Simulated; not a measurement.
input.yaml

```yaml
crystal:
  lattice:
    - [-3.1437376743, 3.1437376743, 3.1437376743]
    - [3.1437376743, -3.1437376743, 3.1437376743]
    - [3.1437376743, 3.1437376743, -3.1437376743]
  atoms:
    - { symbol: Cs, position: [0.0, 0.0, 0.0] }
hamiltonian:
  xc: blyp
  pseudopotentials:
    kind: paw_fr
    paw:
      Cs: "pseudopotentials/Cs.paw"
basis:
  ecutwfc: 420
  fft_grid_basis: typed
kpoints:
  mp_grid: { grid: [7, 7, 7], shift: [0, 0, 0] }
magnetization:
  noncollinear: true
  spin_orbit: true
scf:
  occupations: { method: fermi_dirac, width: 0.1 }
```

Output

```
Engine: dft, x86_64-unknown-linux-gnu
Pseudopotentials: kind: paw_fr
Pseudopotential: Cs, paw_fr, valence charge 9, recommended cutoff 420 eV (normal) 
Functional definition: BLYP
  parameter beta = 0.0042
  parameter a = 0.04918
  parameter b = 0.132
  parameter c = 0.2533
  parameter d = 0.349
  exchange = b88_x(beta = beta)
  correlation = lyp_c(a = a, b = b, c = c, d = d)
non-collinear run that drives no moment, with spin-orbit: no starting moment large enough to seed its density (crystal.atoms[].spin), no starting occupations that ask for one, no magnetisation constraint and no magnetic field, so the semilocal B_xc is pinned to zero
Crystal: 1 atoms, lattice volume = 124.279 Å³
Basis set: ecut = 420 eV, 2491 PW (Γ), exchange–correlation on 80×80×80 points (8 copies of the dense FFT grid, shifted against one another)
Bands: 18, of which v1, the nominal top of the filled ones, is band 9 counted from 1 (8 counted from 0)
Symmetry: 48 space group operations + 48 with time reversal
Magnetic group: BNS 229.141 (UNI 1643), of the structure as read, at distance tolerance 5.0e-5 Å
k-points: 20 of 343
Projection manifold: j_resolved (fully-relativistic pseudo-atomic orbitals)
Non-local potential: Cs, projectors of the file, l = 0: 3, l = 1: 4, l = 2: 4, l = 3: 4
PAW form: soft (Blöchl's): semilocal exchange-correlation on the pseudo side does not see the compensation charge
PAW frozen core: Cs, regenerated for the run's functional, and the local potential with it (the file was generated under x = pbe(κ = 0.804, μ = 0.2195149727645171), c = pbe(β = 0.06672455060314922))
PAW one-centre angular grid: Cs, 194 points (default); XC on 64 Gauss nodes
Initial density: superposition of atomic densities (chi_scale 0.1, normalization cell)
Initial wavefunctions: pseudopotential atomic-orbital guess
Functional: x = b88, c = lyp
SCF iter   1: F=—  HF=-5693.748807 eV  |F-HF|=—  |Δ(HF+E_count)|=         —  Δρ=2.22e-3  dr2=1.71e-2  dr2_m=0.00e0 (ungated)  ethr=3.10e-3  |M|=0.00e0 ∫|m|=0.00e0 μB  |m|>n=0.0e0 m-floor=0.0e0 τ_xc=0.0e0  β_m=0.30  ⟨swp⟩=7.3  Hψ=1171  notcnv=0
spin=Noncollinear: Kerker preconditioning applied to the charge; magnetization (m_x, m_y, m_z) channels mix plain (no charge-response kernel on spin).
SCF iter   2: F=—  HF=-5693.746593 eV  |F-HF|=—  |Δ(HF+E_count)|=   2.21e-3  Δρ=1.67e-3  dr2=1.06e-2  dr2_m=0.00e0 (ungated)  ethr=1.90e-4  |M|=0.00e0 ∫|m|=0.00e0 μB  |m|>n=0.0e0 m-floor=0.0e0 τ_xc=0.0e0  β_m=0.65  ⟨swp⟩=1.1  Hψ=263  notcnv=0
SCF iter   3: F=—  HF=-5693.742170 eV  |F-HF|=—  |Δ(HF+E_count)|=   4.42e-3  Δρ=4.45e-4  dr2=6.44e-4  dr2_m=0.00e0 (ungated)  ethr=1.18e-4  |M|=0.00e0 ∫|m|=0.00e0 μB  |m|>n=0.0e0 m-floor=0.0e0 τ_xc=0.0e0  β_m=0.82  ⟨swp⟩=2.5  Hψ=276  notcnv=0
SCF iter   4: F=—  HF=-5693.742344 eV  |F-HF|=—  |Δ(HF+E_count)|=   1.74e-4  Δρ=1.57e-4  dr2=4.24e-5  dr2_m=0.00e0 (ungated)  ethr=7.16e-6  |M|=0.00e0 ∫|m|=0.00e0 μB  |m|>n=0.0e0 m-floor=0.0e0 τ_xc=0.0e0  β_m=0.91  ⟨swp⟩=2.6  Hψ=272  notcnv=0
SCF iter   5: F=—  HF=-5693.742430 eV  |F-HF|=—  |Δ(HF+E_count)|=   8.62e-5  Δρ=4.76e-5  dr2=4.82e-6  dr2_m=0.00e0 (ungated)  ethr=4.71e-7  |M|=0.00e0 ∫|m|=0.00e0 μB  |m|>n=0.0e0 m-floor=0.0e0 τ_xc=0.0e0  β_m=0.96  ⟨swp⟩=2.2  Hψ=217  notcnv=0
SCF iter   6: F=—  HF=-5693.742465 eV  |F-HF|=—  |Δ(HF+E_count)|=   3.44e-5  Δρ=1.63e-5  dr2=6.30e-7  dr2_m=0.00e0 (ungated)  ethr=5.36e-8  |M|=0.00e0 ∫|m|=0.00e0 μB  |m|>n=0.0e0 m-floor=0.0e0 τ_xc=0.0e0  β_m=0.98  ⟨swp⟩=3.0  Hψ=290  notcnv=0
SCF iter   7: F=-5693.742471 eV  HF=-5693.742471 eV  |F-HF|=3.58e-7  |Δ(HF+E_count)|=   6.43e-6  Δρ=5.17e-6  dr2=4.55e-8  dr2_m=0.00e0 (ungated)  ethr=1.11e-9  |M|=0.00e0 ∫|m|=0.00e0 μB  |m|>n=0.0e0 m-floor=0.0e0 τ_xc=0.0e0  ⟨swp⟩=3.1  Hψ=386  notcnv=0
SCF 1 converged in 7 iterations: F = -5693.742471 eV  dr2 = 4.55e-8
SCF converged after 7 iterations
Magnetization: |M| = 0.0000 μB,  M = (+0.0000, +0.0000, +0.0000) μB
Absolute magnetization: 0.0000 μB (∫|m|)
  site 0: m = (+0.0000, +0.0000, +0.0000) μB, |m| = 0.0000 μB  (R = 2.25 Å)
Free energy (F): -5693.742471 eV
Harris-Foulkes:  -5693.742471 eV  (|F-HF|=3.58e-7)
Internal energy: -5693.702020 eV  (E = F + TS)
E sigma→0 (E₀):  -5693.722246 eV
Entropy (-TS):   -0.040451 eV (-40.451 meV/atom)
Fermi energy:    2.326786 eV
--- Per-component energies (eV) ---
  E_band       = -92.992698
  E_kinetic    = 140.488198
  E_local      = -408.622007  (includes V_loc(G=0)·N_el)
  E_nonlocal   = 30.631549
  E_hartree    = 143.739346
  E_xc         = -170.301752
  E_vxc        = -121.194404  (∫ρ·V_xc dr)
  E_paw        = -5092.170167  (= ΣΔE_a)
  E_vpaw       = -21.775155  (= ΣTr[D̂ρ^β])
  E_aug_tail   = -0.000001  (compensation charges beyond the density's cutoff)
  E_ewald      = -337.551812
  E_core_change = 0.084626  (= ΣΔE_core)
  E_smearing   = -0.040451  (= −TS)
  E_closure    = -0.000000  (closes the sum)
  Σ components = -5693.742471   (vs F -5693.742471, Δ=0.00e0)
```

Run time: the run behind this took 6.5 s (wall time) on one thread (processor not recorded). The program was a development build.
